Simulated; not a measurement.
**Zn: one input, then a changed one**

The cell was built from the bcc type and relaxed in the same program; it needn't be a known or the stable phase. The listed cell was then made from it by scaling, straining or moving an atom.

First run: DFT, PBE, all-electron LAPW, scalar-relativistic.

Command: `dft run input.yaml --threads 1 --pin off --max-ram 2048MiB --backend cpu --events-out ev --progress --plain --runs-dir out` The run took 8.2 s on 1 thread of Arm Neoverse V2, on a shared host.

```yaml
crystal:
  lattice:
    - [-1.5505705374, 1.5505705374, 1.5505705374]
    - [1.5505705374, -1.5505705374, 1.5505705374]
    - [1.5505705374, 1.5505705374, -1.5505705374]
  atoms:
    - { symbol: Zn, position: [0.0, 0.0, 0.0] }
kpoints:
  mp_grid: { grid: [17, 17, 17] }
scf:
  occupations: { method: fermi_dirac, width: 0.05 }
hamiltonian:
  xc: pbe
  pseudopotentials: { kind: all_electron, lapw: { basis_error: 0.001 } }
output:
  forces: true
  stress: true
  eigenvalues: true
```

Result: converged; pressure 2.10 GPa; no gap on the k mesh; 6 SCF iterations.

The input is then changed:

```diff
@@ -7,9 +7,10 @@
     - { symbol: Zn, position: [0.0, 0.0, 0.0] }
 kpoints:
-  mp_grid: { grid: [17, 17, 17] }
+  mp_grid: { grid: [14, 14, 14] }
 scf:
   occupations: { method: fermi_dirac, width: 0.05 }
+  mixing: { preconditioner: ldos }
 hamiltonian:
-  xc: pbe
+  xc: revpbe
   pseudopotentials: { kind: all_electron, lapw: { basis_error: 0.001 } }
 output:
```

Question: What does the second run give?

Answer: It converged; pressure 4.20 GPa; no gap on the k mesh; 6 SCF iterations.
